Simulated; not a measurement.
Computed with DFT PBE, scalar-relativistic, plane waves, PAW. Settings: cutoff 420 eV, Γ-centred meshes spaced at most about 0.3 Å⁻¹, and about 0.25 Å⁻¹ or finer for metals (2π included), Gaussian smearing. No spin polarisation.

All energies are static (0 K, no zero-point motion).

Compare these two cells of B3C, each relaxed at this level.

1.

```yaml
crystal:
  lattice:
    - [2.03662, 1.17584, 4.67974]
    - [-2.03662, 1.17584, 4.67974]
    - [0.00000, -2.35168, 4.67974]
  atoms:
    - { symbol: B, position: [0.23697, 0.80171, 0.80171] }
    - { symbol: B, position: [0.80171, 0.80171, 0.23697] }
    - { symbol: B, position: [0.80171, 0.23697, 0.80171] }
    - { symbol: B, position: [0.19829, 0.76303, 0.19829] }
    - { symbol: B, position: [0.19829, 0.19829, 0.76303] }
    - { symbol: B, position: [0.76303, 0.19829, 0.19829] }
    - { symbol: C, position: [0.44601, 0.44601, 0.44601] }
    - { symbol: C, position: [0.55399, 0.55399, 0.55399] }
```

2.

```yaml
crystal:
  lattice:
    - [2.66673, 0.00000, 0.00000]
    - [0.00000, 2.66673, 0.00000]
    - [0.00000, 0.00000, 4.25199]
  atoms:
    - { symbol: B, position: [0.50000, 0.50000, 0.50000] }
    - { symbol: B, position: [0.50000, 0.00000, 0.80797] }
    - { symbol: B, position: [0.00000, 0.50000, 0.19203] }
    - { symbol: C, position: [0.00000, 0.00000, 0.00000] }
```

Question: Which would you expect to be lower, and how large is the difference?

Answer: Cell 1 is lower, by 213 meV/atom. Cell 1 has space group R-3m (No. 166), 8.4 Å³/atom and no gap on its mesh; cell 2 has B and C ordered on diamond sites, space group P-4m2 (No. 115), 7.6 Å³/atom and no gap. Counting B atoms around C (those within 1.25 times the shortest such distance or 1.15 times the sum of covalent radii), cell 1 has C 3 and cell 2 has C 4. Cell 1 holds B–B units of three or more atoms (shortest 1.77 Å) and C–C pairs (shortest 1.52 Å); cell 2 holds B–B nets (shortest 1.87 Å). The lower one is the more open, so pressure narrows the difference. Even the lower one lies +0.30 eV/atom against the reference forms of the elements (uncorrected), so neither is stable at this level. In cell 1, B has 1 C at 1.57 Å and 4 B at 1.77–1.81 Å; C has 1 C at 1.52 Å and 3 B at 1.57 Å. In cell 2, B on a site of symmetry -4m2 has 4 B at 1.87 Å; B on a site of symmetry 2mm has 2 C at 1.56 Å and 2 B at 1.87 Å; C has 4 B at 1.56 Å. Both come from invented guesses.

In P-4m2 an odd number of electrons in the primitive cell allows no gap without spin; a larger cell or a magnetic state could open one. Cells relaxed within their symmetry can be saddle points.

The preference for cell 1 probably reflects how each framework copes with boron's shortage of valence electrons. Its coordinates describe B6 octahedra joined through C–C pairs, so carbon keeps four ordinary two-centre bonds while the deficiency is confined to clusters held together by delocalised multicentre bonding. Even so, by the usual electron count for closed boron cages each octahedron is one electron pair short, which fits the absence of a gap.

The diamond-like network has no such outlet. Its tetrahedral bonds would need more electrons than B3C supplies, so bonding states stay partly empty, and the B–B contacts of 1.87 Å are long and weak. Cell 2 is higher although its carbon has only boron neighbours, so the number of B–C contacts does not decide the order; the boron sublattice probably does.

The positive energy against the elements does not speak against boron carbides in general, since the known phases are built on B12 icosahedra, a motif absent from both cells.
